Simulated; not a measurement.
Computed with DFT PBE, scalar-relativistic, plane waves, PAW. Cutoff 420 eV, Γ-centred meshes of about 0.25 Å⁻¹ or finer for metals and 0.3 Å⁻¹ for insulators (2π included), Gaussian smearing. No spin polarisation.

These are static total energies at zero pressure.

Compare these two cells of AlSi2N, each relaxed at this level.

A.

```cif
data_structure
_symmetry_space_group_name_H-M 'Pmn2_1'
_symmetry_Int_Tables_number 31
_cell_length_a 3.4950
_cell_length_b 7.0723
_cell_length_c 4.8465
_cell_angle_alpha 90.000
_cell_angle_beta 90.000
_cell_angle_gamma 90.000
_cell_volume 119.79
loop_
_atom_site_label
_atom_site_type_symbol
_atom_site_symmetry_multiplicity
_atom_site_Wyckoff_symbol
_atom_site_fract_x
_atom_site_fract_y
_atom_site_fract_z
_atom_site_occupancy
Al1 Al 2 a 0.50000 0.09657 0.55453 1
Si1 Si 2 a 0.50000 0.66889 0.43718 1
Si2 Si 2 a 0.00000 0.63177 0.73948 1
N1 N 2 a 0.50000 0.90105 0.26881 1
```

B.

```cif
data_structure
_symmetry_space_group_name_H-M 'P3m1'
_symmetry_Int_Tables_number 156
_cell_length_a 3.4977
_cell_length_b 3.4977
_cell_length_c 11.5780
_cell_angle_alpha 90.000
_cell_angle_beta 90.000
_cell_angle_gamma 120.000
_cell_volume 122.66
loop_
_atom_site_label
_atom_site_type_symbol
_atom_site_symmetry_multiplicity
_atom_site_Wyckoff_symbol
_atom_site_fract_x
_atom_site_fract_y
_atom_site_fract_z
_atom_site_occupancy
Al1 Al 1 b 0.33333 0.66667 0.99694 1
Al2 Al 1 c 0.66667 0.33333 0.20491 1
Si1 Si 1 c 0.66667 0.33333 0.79636 1
Si2 Si 1 b 0.33333 0.66667 0.71051 1
Si3 Si 1 b 0.33333 0.66667 0.50759 1
Si4 Si 1 c 0.66667 0.33333 0.42050 1
N1 N 1 c 0.66667 0.33333 0.95414 1
N2 N 1 b 0.33333 0.66667 0.15904 1
```

Question: Which would you expect to be lower, and how large is the difference?

Answer: A is lower, by 50 meV/atom. A has space group Pmn2_1 (No. 31), 15.0 Å³/atom and no gap on its mesh; B has space group P3m1 (No. 156), 15.3 Å³/atom and no gap. A and B both hold Si–Si nets. In A, Al has 3 N at 1.96–2.03 Å and 1 Si at 2.45 Å; Si on its first site has 1 N at 1.83 Å and 3 Si at 2.30–2.33 Å; N has 1 Si at 1.83 Å and 3 Al at 1.96–2.03 Å; 1 more site not described. In B, around Al on its first site lie 1 N at 1.88 Å and 3 N at 2.08 Å; around Si on its first site lie 1 N at 1.83 Å and 3 Si at 2.25 Å; N on its first site has 1 Si at 1.83 Å and 3 Al at 2.08 Å; 5 more sites not described. Both come from trial cells of a structure search.

Trial moments fell under 0.15 μB along the way in Pmn2_1 and P3m1; another start might hold them. With atoms moved at random, A and B came back.

Wall times, where recorded: PBE single point (4 runs, 8 atoms), 38 to 83 s each on one thread; PBE cell relaxation (2 runs, 8 atoms), 3 to 3.7 min each on one thread; PBE phonon run, 15 min on 3 threads. They ran on Intel Xeon at 2.5 GHz (Skylake/Cascade Lake). Launch command of the longest: `dft run input.yaml --threads 3 --pin off --max-ram 7680MiB --backend cpu --events-out ev --progress --plain --runs-dir out`. This isn't a like-for-like benchmark. The hosts were shared, and the program was a development build.
